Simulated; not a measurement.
A crystal relaxed with r2SCAN has space group Pmm2 (No. 25) and a = 3.183 Å, b = 6.429 Å, c = 4.512 Å.

```tsv
atom	site	x	y	z
Al	2g	0.0000	0.7619	0.9995
N	2h	0.5000	0.7747	0.2307
Al	1c	0.5000	0.0000	0.4963
N	1a	0.0000	0.0000	0.7378
Xx	1d	0.5000	0.5000	0.4967
N	1b	0.0000	0.5000	0.8088
```

r2SCAN gives an indirect gap of 2.44 eV, from Y to Γ; the least direct gap is 2.52 eV at Γ. With PBE the valence top lies at Y and the conduction bottom at Γ, 1.99 eV higher; the smallest vertical gap, at Γ, is 2.07 eV. Meshes: r2SCAN 8×4×6, PBE 8×4×6. r2SCAN's ε∞ is 4.8, 5.0 and 4.9 along x, y and z.

Q: Which element is Xx?
A. B
B. Ga
C. In
D. Tl

A: C. Xx is In: Al3InN4, ordered on the zincblende lattice (Pmm2) with 8 atoms a cell. Around Al lie 4 N at 1.89–1.93 Å; around N lie 3 Al at 1.88–1.90 Å and 1 In at 2.14 Å; around Al lie 4 N at 1.88–1.93 Å; around N lie 4 Al at 1.93 Å; around In lie 4 N at 2.12–2.14 Å; around N lie 2 Al at 1.89 Å and 2 In at 2.12 Å.

(Calculated; spin-unpolarised; the phase may be known or hypothetical.)

No spin-orbit coupling is included; it can move band edges with weight on the heavy atoms by tenths of an eV.

Cost: 5 timed runs behind this (inputs of 8 atoms) needed 6.8 s to 1.8 min of wall time each (median 29 s), on 4 threads of Arm Neoverse V2. Among them: PBE band structure, 6.8 s; r2SCAN single point, 10 s; PBE relaxation, 29 s; r2SCAN relaxation, 37 s. This isn't a like-for-like benchmark. The hosts were shared, so the times are rough. The program was a development build.
